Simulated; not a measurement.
# Replacing S in LaS

All numbers are results of PBEsol, scalar-relativistic (spin polarisation where moments were expected) in a plane-wave PAW code at 420 eV, Gaussian smearing of 0.05 eV, not measurements.

LaS was relaxed to zero pressure in the rocksalt structure.

It takes space group Fm-3m (No. 225, cubic). The conventional cell has a = 5.805 Å, b = 5.805 Å, c = 5.805 Å, α = 90.00°, β = 90.00°, γ = 90.00°. Around La (site symmetry m-3m) lie 6 S at 2.90 Å. S (site symmetry m-3m) is surrounded by 6 La at 2.90 Å. Neighbours are those within 15 % of a site's shortest distance, so a longer bond may be listed from one end only.

Results for LaS: a (Å) 5.805, V (Å³/atom) 24.46, shortest unlike bond (Å) 2.90, gap (eV) metal, B0 (GPa) 90, E_f (eV/atom) -2.24.

Question: All S is replaced by Se and the cell relaxed again in the same space group. What comes out?

Answer: LaSe: a (Å) 6.020, V (Å³/atom) 27.26, shortest unlike bond (Å) 3.01, gap (eV) metal, B0 (GPa) 77, E_f (eV/atom) -2.03.

The volume changes by +11.5 %, or +3.7 % in mean length, and the shortest unlike bond by 0.11 Å. The bulk modulus goes from 89.7 to 77.3 GPa, as V^−1.4: with like bonding the larger cell is the softer. The formation energy moves by 0.21 eV/atom, so LaS is the more strongly bound against its own elements.

Spin–orbit coupling is left out, which matters for the heaviest elements here. The PAW datasets were made for PBE. E_f is the formation energy from the elements run alike, at 0 K, without zero-point energy or dispersion between the molecules, chains or layers of the solid elements; it is good to about 0.01 eV/atom as a calculation.

All runs used the PAW datasets of the set soft_2.

Timing: 10 of the runs behind this (PBEsol single point; inputs of 2 atoms) needed 1.3 to 5.3 s of wall time each (median 1.5 s), on 4 threads of Arm Neoverse N1 (where recorded). Launch command: `dft run input.yaml --threads 4 --pin off --max-ram 4096MiB --backend cpu --events-out ev --progress --plain --runs-dir out`. Some hosts were shared, and the program was a development build.
